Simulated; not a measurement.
Two free-standing sheets computed with an electronic-structure code: PbF2 (2H monolayer, relaxed with r2SCAN, a = 3.698 Å); WGe2As4 (MoSi2N4-type monolayer, relaxed with r2SCAN, a = 3.664 Å). These are one-electron levels of isolated sheets against the vacuum level; interface dipoles and quasiparticle corrections are left out. The cells were built from prototypes, so some may not be known phases; spin polarisation is off.

```tsv
level	PbF2 valence top (eV)	PbF2 conduction bottom (eV)	WGe2As4 valence top (eV)	WGe2As4 conduction bottom (eV)
PBE	-7.87	-4.33	-4.84	-4.40
r2SCAN	-8.19	-4.31	-5.01	-4.51
HSE06	-8.80	-4.17	-5.10	-4.43
PBE0	-9.18	-3.83	-5.38	-4.14
```

(1) Work out the band offsets of the pair with HSE06.

(2) Which type of alignment is that, and where do carriers collect?

(3) What is the lattice mismatch?

(4) Do the edges of PbF2 straddle the water redox levels at pH 0, −4.44 and −5.67 eV?

## Answers

(1) Valence offset: -5.10 − (-8.80) = 3.70 eV, with WGe2As4 on top. Conduction offset: |-4.17 − (-4.43)| = 0.26 eV, with WGe2As4 lower.

(2) Type I: both edges of WGe2As4 lie inside the gap of PbF2, so electrons and holes collect in WGe2As4. All levels in the table give this type.

(3) (3.664 − 3.698)/3.698 = -0.9 %, small enough for a commensurate stack with little strain.

(4) The conduction bottom, -4.17 eV, lies 0.27 eV above H⁺/H₂, and the valence top, -8.80 eV, 3.13 eV below O₂/H₂O: yes, before overpotentials and solvation.

No spin-orbit coupling is included; it can move band edges with weight on the heavy atoms by tenths of an eV.

The meshes of the hybrids are coarse, so their gaps aren't converged to the digits shown.

For some runs the program warns that the potential is rough where the density is thin, which bears on the empty states there.

Run times: 12 timed runs behind this (inputs of 3 to 7 atoms) needed 8.5 s to 12 min of wall time each (median 27 s), on 2 to 4 threads of AMD EPYC 7R13 (Zen 3) or Intel Xeon Platinum 8488C (Sapphire Rapids), plus one NVIDIA H100 GPU for 4 of the runs. For example: PBE band structure (2 runs), 8.5 to 17 s each on 2 to 4 threads; PBE0 single point (2 runs), 37 s to 12 min each on 2 to 4 threads, plus one NVIDIA H100 GPU for one of the runs. This isn't a like-for-like benchmark. The hosts were shared, and the program was a development build.
